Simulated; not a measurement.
Input, command and steps of a relaxation.

```yaml
crystal:
  lattice:
    - [5.2066301486, 0.0, 0.0]
    - [-2.6033150743, 4.5090739767, 0.0]
    - [0.0, 0.0, 8.1006707641]
  atoms:
    - { symbol: Ba, position: [0.3333333333, 0.6666666667, 0.245] }
    - { symbol: Ba, position: [0.6666666667, 0.3333333333, 0.755] }
    - { symbol: Bi, position: [0.0, 0.0, 0.0] }
    - { symbol: Bi, position: [0.3333333333, 0.6666666667, 0.645] }
    - { symbol: Bi, position: [0.6666666667, 0.3333333333, 0.355] }
basis:
  ecutwfc: 420
kpoints:
  mp_grid: { grid: [6, 6, 2] }
hamiltonian:
  xc: pbe
scf:
  occupations: { method: gaussian, width: 0.1 }
  lower_state_search: "off"
output:
  forces: true
  stress: true
  eigenvalues: true
relax:
  adjacent_minimum: "off"
  f_tol: 0.04
  max_steps: 70
  cell: { stress_tol: 0.4 }
```

```bash
dft run input.yaml --threads 1 --pin off --max-ram 2560MiB --backend cpu --events-out ev --progress --plain --runs-dir out
```

These are results of DFT PBE, scalar-relativistic, plane waves, PAW, not measurements.

Of 15 frames 10 are shown, positions in Å and forces in eV/Å; the SCF threshold varies from step to step. Steps run on the plane waves of an earlier cell, with a Pulay correction in the pressure. The basis is chosen afresh for the last frame, the zero of the energies, and at times for earlier ones too; energy and pressure step there, also at an unchanged geometry. Here that happened at step 10 (-13 meV/atom, 0.5 GPa); the frames before carry an error of that size.

```xyz
5
Lattice="5.2066 0.0000 0.0000 -2.6033 4.5091 0.0000 0.0000 0.0000 8.1007" Properties=species:S:1:pos:R:3:forces:R:3 pbc="T T T" step=1 free_energy_over_end_meV_per_atom=540.80 pressure_GPa=6.49
Ba    0.0000    3.0060    1.9847    0.0000    0.0000   -1.7722
Ba    2.6033    1.5030    6.1160    0.0000    0.0000    1.7722
Bi    0.0000    0.0000    0.0000    0.0000    0.0000    0.0000
Bi    0.0000    3.0060    5.2249    0.0000    0.0000   -0.3308
Bi    2.6033    1.5030    2.8757    0.0000    0.0000    0.3308
5
Lattice="5.5967 0.0000 0.0000 -2.7983 4.8469 0.0000 0.0000 0.0000 8.1710" Properties=species:S:1:pos:R:3:forces:R:3 pbc="T T T" step=3 free_energy_over_end_meV_per_atom=253.83 pressure_GPa=-0.18
Ba    0.0000    3.2313    1.6079    0.0000    0.0000   -0.2700
Ba    2.7983    1.6156    6.5631    0.0000    0.0000    0.2700
Bi    0.0000    0.0000    0.0000    0.0000    0.0000    0.0000
Bi    0.0000    3.2313    5.1230    0.0000    0.0000   -0.4537
Bi    2.7983    1.6156    3.0480    0.0000    0.0000    0.4537
5
Lattice="5.6019 0.0000 0.0000 -2.8010 4.8514 0.0000 0.0000 0.0000 8.2710" Properties=species:S:1:pos:R:3:forces:R:3 pbc="T T T" step=4 free_energy_over_end_meV_per_atom=195.69 pressure_GPa=-0.37
Ba    0.0000    3.2343    1.4837    0.0000    0.0000   -0.1715
Ba    2.8010    1.6171    6.7873    0.0000    0.0000    0.1715
Bi    0.0000    0.0000    0.0000    0.0000    0.0000    0.0000
Bi    0.0000    3.2343    4.9837    0.0000    0.0000   -0.6952
Bi    2.8010    1.6171    3.2873    0.0000    0.0000    0.6952
5
Lattice="5.5088 0.0000 0.0000 -2.7544 4.7708 0.0000 0.0000 0.0000 8.8456" Properties=species:S:1:pos:R:3:forces:R:3 pbc="T T T" step=6 free_energy_over_end_meV_per_atom=91.58 pressure_GPa=-0.09
Ba    0.0000    3.1805    1.4631    0.0000    0.0000    0.1276
Ba    2.7544    1.5903    7.3825    0.0000    0.0000   -0.1276
Bi    0.0000    0.0000    0.0000    0.0000    0.0000    0.0000
Bi    0.0000    3.1805    4.9395    0.0000    0.0000    0.2314
Bi    2.7544    1.5903    3.9062    0.0000    0.0000   -0.2314
5
Lattice="5.3248 0.0000 0.0000 -2.6624 4.6114 0.0000 0.0000 0.0000 9.2507" Properties=species:S:1:pos:R:3:forces:R:3 pbc="T T T" step=7 free_energy_over_end_meV_per_atom=42.41 pressure_GPa=0.30
Ba    0.0000    3.0742    1.6511    0.0000    0.0000   -0.0701
Ba    2.6624    1.5371    7.5996    0.0000    0.0000    0.0701
Bi    0.0000    0.0000    0.0000    0.0000    0.0000    0.0000
Bi    0.0000    3.0742    5.1749    0.0000    0.0000    0.1452
Bi    2.6624    1.5371    4.0758    0.0000    0.0000   -0.1452
5
Lattice="5.1535 0.0000 0.0000 -2.5767 4.4630 0.0000 0.0000 0.0000 9.8315" Properties=species:S:1:pos:R:3:forces:R:3 pbc="T T T" step=9 free_energy_over_end_meV_per_atom=19.18 pressure_GPa=-0.02
Ba    0.0000    2.9753    1.8042    0.0000    0.0000   -0.0206
Ba    2.5767    1.4877    8.0272    0.0000    0.0000    0.0206
Bi    0.0000    0.0000    0.0000    0.0000    0.0000    0.0000
Bi    0.0000    2.9753    5.4854    0.0000    0.0000    0.0298
Bi    2.5767    1.4877    4.3461    0.0000    0.0000   -0.0298
5
Lattice="5.1535 0.0000 0.0000 -2.5767 4.4630 0.0000 0.0000 0.0000 9.8315" Properties=species:S:1:pos:R:3:forces:R:3 pbc="T T T" step=10 free_energy_over_end_meV_per_atom=5.69 pressure_GPa=0.47
Ba    0.0000    2.9753    1.8042    0.0000    0.0000   -0.0157
Ba    2.5767    1.4877    8.0272    0.0000    0.0000    0.0157
Bi    0.0000    0.0000    0.0000    0.0000    0.0000    0.0000
Bi    0.0000    2.9753    5.4854    0.0000    0.0000    0.0218
Bi    2.5767    1.4877    4.3461    0.0000    0.0000   -0.0218
5
Lattice="5.1107 0.0000 0.0000 -2.5553 4.4260 0.0000 0.0000 0.0000 10.2356" Properties=species:S:1:pos:R:3:forces:R:3 pbc="T T T" step=12 free_energy_over_end_meV_per_atom=1.32 pressure_GPa=0.13
Ba    0.0000    2.9507    1.8644    0.0000    0.0000    0.0768
Ba    2.5553    1.4753    8.3711    0.0000    0.0000   -0.0768
Bi    0.0000    0.0000    0.0000    0.0000    0.0000    0.0000
Bi    0.0000    2.9507    5.6655    0.0000    0.0000    0.1833
Bi    2.5553    1.4753    4.5701    0.0000    0.0000   -0.1833
5
Lattice="5.1218 0.0000 0.0000 -2.5609 4.4356 0.0000 0.0000 0.0000 10.2069" Properties=species:S:1:pos:R:3:forces:R:3 pbc="T T T" step=13 free_energy_over_end_meV_per_atom=0.26 pressure_GPa=-0.12
Ba    0.0000    2.9571    1.8659    0.0000    0.0000    0.0208
Ba    2.5609    1.4785    8.3409    0.0000    0.0000   -0.0208
Bi    0.0000    0.0000    0.0000    0.0000    0.0000    0.0000
Bi    0.0000    2.9571    5.6837    0.0000    0.0000   -0.0578
Bi    2.5609    1.4785    4.5232    0.0000    0.0000    0.0578
5
Lattice="5.1138 0.0000 0.0000 -2.5569 4.4287 0.0000 0.0000 0.0000 10.1892" Properties=species:S:1:pos:R:3:forces:R:3 pbc="T T T" step=15 free_energy_over_end_meV_per_atom=0.00 pressure_GPa=0.02
Ba    0.0000    2.9525    1.8717    0.0000    0.0000   -0.0001
Ba    2.5569    1.4762    8.3174    0.0000    0.0000    0.0001
Bi    0.0000    0.0000    0.0000    0.0000    0.0000    0.0000
Bi    0.0000    2.9525    5.6676    0.0000    0.0000   -0.0020
Bi    2.5569    1.4762    4.5216    0.0000    0.0000    0.0020
```

The start puts this composition into another compound's structure type, which needn't suit it. At the end the space group is P-3m1 (tolerance 0.05 Å).

The run took 2.2 min on 1 thread of Arm Neoverse V1, with other jobs on the host, peak memory 0.49 GiB.

The k mesh is coarse. Spin–orbit coupling is left out, which can shift energies with elements as heavy as these.